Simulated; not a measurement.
An input:

```yaml
crystal:
  lattice:
    - [2.9141631178, 0.0, 0.0]
    - [0.0, 2.9141631178, 0.0]
    - [0.0, 0.0, 2.9141631178]
  atoms:
    - { symbol: Mn, position: [0.0, 0.0, 0.0], spin: 2.984 }
    - { symbol: Mn, position: [0.5, 0.5, 0.5], spin: -2.984 }
hamiltonian:
  xc: revpbe
  pseudopotentials:
    kind: paw
    paw:
      Mn: "pseudopotentials/Mn.paw"
basis:
  ecutwfc: 420
  fft_grid_basis: typed
kpoints:
  mp_grid: { grid: [12, 12, 12], shift: [0, 0, 0] }
magnetization:
  spin_polarized: true
scf:
  occupations: { method: fermi_dirac, width: 0.05 }
  lower_state_search: "off"
output:
  stress: true
```

and its output:

```
Engine: dft, aarch64-unknown-linux-gnu
Pseudopotentials: kind: paw
Pseudopotential: Mn, paw, valence charge 15, recommended cutoff 420 eV (normal) 
Functional definition: revPBE
  parameter kappa = 1.245
  parameter beta = 0.06672455060314922
  exchange = pbe_x(kappa = kappa, mu = beta*pi^2/3)
  correlation = pbe_c(beta = beta)
Crystal: 2 atoms, lattice volume = 24.748 Å³
Basis set: ecut = 420 eV, 461 PW (Γ)
Bands: 22, of which v1, the nominal top of the filled ones, is band 15 counted from 1 (14 counted from 0)
Symmetry: 48 space group operations
Space group: Pm-3m (ITA 221), of the structure as read, at distance tolerance 2.9e-5 Å
Magnetic group: BNS 221.97 (UNI 1599), of the structure as read, at distance tolerance 2.9e-5 Å
k-points: 84 of 1728
Non-local potential: Mn, projectors of the file, l = 0: 3, l = 1: 2, l = 2: 3, l = 3: 1
PAW form: soft (Blöchl's): semilocal exchange-correlation on the pseudo side does not see the compensation charge
PAW frozen core: Mn, regenerated for the run's functional, and the local potential with it (the file was generated under x = pbe(κ = 0.804, μ = 0.2195149727645171), c = pbe(β = 0.06672455060314922))
PAW one-centre angular grid: Mn, 590 points (default); XC on 64 Gauss nodes
Initial density: superposition of atomic densities (chi_scale 0.1, normalization cell)
Starting moments: Σ|m| = 5.968 μB on 2 of 2 sites
Starting magnetic order: antiferromagnet; a translation exchanges its spin sublattices: spin-degenerate at every k-point
Initial wavefunctions: pseudopotential atomic-orbital guess
Functional: x = revpbe(κ = 1.245, μ = 0.2195149727645171), c = pbe(β = 0.06672455060314922)
iter 1 solved again at ethr=2.79e-3 eV; its pass at ethr=3.10e-3 eV (dr2=8.37e-1 eV) is discarded
SCF iter   1: F=—  HF=-7804.089018 eV  |F-HF|=—  |Δ(HF+E_count)|=         —  Δρ=3.92e-2 (↑3.92e-2 ↓3.92e-2)  dr2=8.37e-1  dr2_m=1.02e-1  M=0.000 μB ∫|m|=5.273 μB  β_m=0.30  ethr=2.79e-3  ⟨swp⟩=1.0  Hψ=9092  notcnv=0
Mixer restart at iter 1: flushing history
spin-set hold released at iteration 1 (the charge has settled, or the pull on large starting moments outlasts its swing): the magnetisation degrees of freedom join the quasi-Newton model from the next iteration; the mixer history was flushed
SCF iter   2: F=—  HF=-7803.923011 eV  |F-HF|=—  |Δ(HF+E_count)|=   1.66e-1  Δρ=1.73e-2 (↑1.73e-2 ↓1.73e-2)  dr2=1.61e-1  dr2_m=2.36e-2  M=0.000 μB ∫|m|=5.336 μB  β_m=0.40  ethr=2.79e-3  ⟨swp⟩=2.6  Hψ=2728  notcnv=0
SCF iter   3: F=—  HF=-7803.890060 eV  |F-HF|=—  |Δ(HF+E_count)|=   3.30e-2  Δρ=5.90e-3 (↑5.90e-3 ↓5.90e-3)  dr2=6.95e-3  dr2_m=2.95e-3  M=0.000 μB ∫|m|=5.364 μB  β_m=0.66  ethr=5.38e-4  ⟨swp⟩=2.0  Hψ=2946  notcnv=0  defer=25
SCF iter   4: F=—  HF=-7803.899801 eV  |F-HF|=—  |Δ(HF+E_count)|=   9.74e-3  Δρ=2.05e-3 (↑2.05e-3 ↓2.05e-3)  dr2=2.54e-4  dr2_m=7.87e-4  M=0.000 μB ∫|m|=5.347 μB  β_m=0.83  ethr=2.32e-5  ⟨swp⟩=2.1  Hψ=3763  notcnv=0  defer=45
SCF iter   5: F=—  HF=-7803.901668 eV  |F-HF|=—  |Δ(HF+E_count)|=   1.87e-3  Δρ=1.10e-3 (↑1.10e-3 ↓1.10e-3)  dr2=2.86e-4  dr2_m=1.72e-4  M=0.000 μB ∫|m|=5.329 μB  β_m=0.91  ethr=8.48e-7  ⟨swp⟩=2.0  Hψ=3285  notcnv=0  defer=45
SCF iter   6: F=—  HF=-7803.901787 eV  |F-HF|=—  |Δ(HF+E_count)|=   1.19e-4  Δρ=7.03e-4 (↑7.03e-4 ↓7.03e-4)  dr2=1.77e-4  dr2_m=5.01e-5  M=0.000 μB ∫|m|=5.320 μB  β_m=0.96  ethr=8.48e-7  ⟨swp⟩=2.1  Hψ=2561  notcnv=0  defer=45
SCF iter   7: F=—  HF=-7803.901755 eV  |F-HF|=—  |Δ(HF+E_count)|=   3.20e-5  Δρ=1.13e-4 (↑1.13e-4 ↓1.13e-4)  dr2=1.41e-7  dr2_m=2.82e-6  M=0.000 μB ∫|m|=5.315 μB  β_m=0.98  ethr=5.89e-7  ⟨swp⟩=2.1  Hψ=2425  notcnv=0  defer=45
SCF iter   8: F=—  HF=-7803.901759 eV  |F-HF|=—  |Δ(HF+E_count)|=   4.27e-6  Δρ=1.39e-4 (↑1.39e-4 ↓1.39e-4)  dr2=1.19e-5  dr2_m=5.13e-7  M=0.000 μB ∫|m|=5.309 μB  β_m=0.98  ethr=3.33e-10  ⟨swp⟩=4.7  Hψ=6415  notcnv=0
SCF iter   9: F=-7803.901757 eV  HF=-7803.901757 eV  |F-HF|=4.92e-9  |Δ(HF+E_count)|=   1.78e-6  Δρ=5.52e-6 (↑5.52e-6 ↓5.52e-6)  dr2=8.13e-10  dr2_m=6.61e-9  M=0.000 μB ∫|m|=5.310 μB  ethr=3.33e-10  ⟨swp⟩=2.6  Hψ=7066  notcnv=0
SCF 1 converged in 9 iterations: F = -7803.901757 eV  dr2 = 8.13e-10
SCF converged after 9 iterations
Magnetization: 0.0000 μB (15.0000 up, 15.0000 down)
Absolute magnetization: 5.3102 μB (∫|ρ↑−ρ↓|, with the PAW one-centre terms)
Spin contamination: 2.1130 ħ² per cell (⟨S²⟩ above its minimum at these occupations)
Per-site moments (μB) at R_I (Å): [(2.5162452602622434, 1.0410424574494161), (-2.5162452602622434, 1.0410424574494161)]
Free energy (F): -7803.901757 eV
Harris-Foulkes:  -7803.901757 eV  (|F-HF|=4.92e-9)
Internal energy: -7803.868187 eV  (E = F + TS)
E sigma→0 (E₀):  -7803.884972 eV
Entropy (-TS):   -0.033570 eV (-16.785 meV/atom)
Fermi energy:    18.043765 eV
--- Per-component energies (eV) ---
  E_band       = -394.711611
  E_kinetic    = 608.424050
  E_local      = -3429.354042  (includes V_loc(G=0)·N_el)
  E_nonlocal   = 481.603177
  E_hartree    = 1415.211998
  E_xc         = -228.394313
  E_vxc        = -292.091199  (∫ρ·V_xc dr)
  E_paw        = -2605.246073  (= ΣΔE_a)
  E_vpaw       = -593.715725  (= ΣTr[D̂ρ^β])
  E_aug_tail   = -0.000018  (compensation charges beyond the density's cutoff)
  E_ewald      = -4046.041902
  E_core_change = -0.071063  (= ΣΔE_core)
  E_smearing   = -0.033570  (= −TS)
  E_closure    = 0.000000  (closes the sum)
  Σ components = -7803.901757   (vs F -7803.901757, Δ=0.00e0)
--- Stress (GPa, compression-positive) ---
        4.424654       0.000000       0.000000
       -0.000000       4.424654       0.000000
        0.000000       0.000000       4.424654
  P = ⅓ Tr σ = 4.4247 GPa (44.247 kbar)
```

Time and hardware: the revPBE equation of state behind this (2 atoms in its input) took 1.8 s of wall time on 2 threads of Arm Neoverse V1. The host was shared, and the program was a development build.
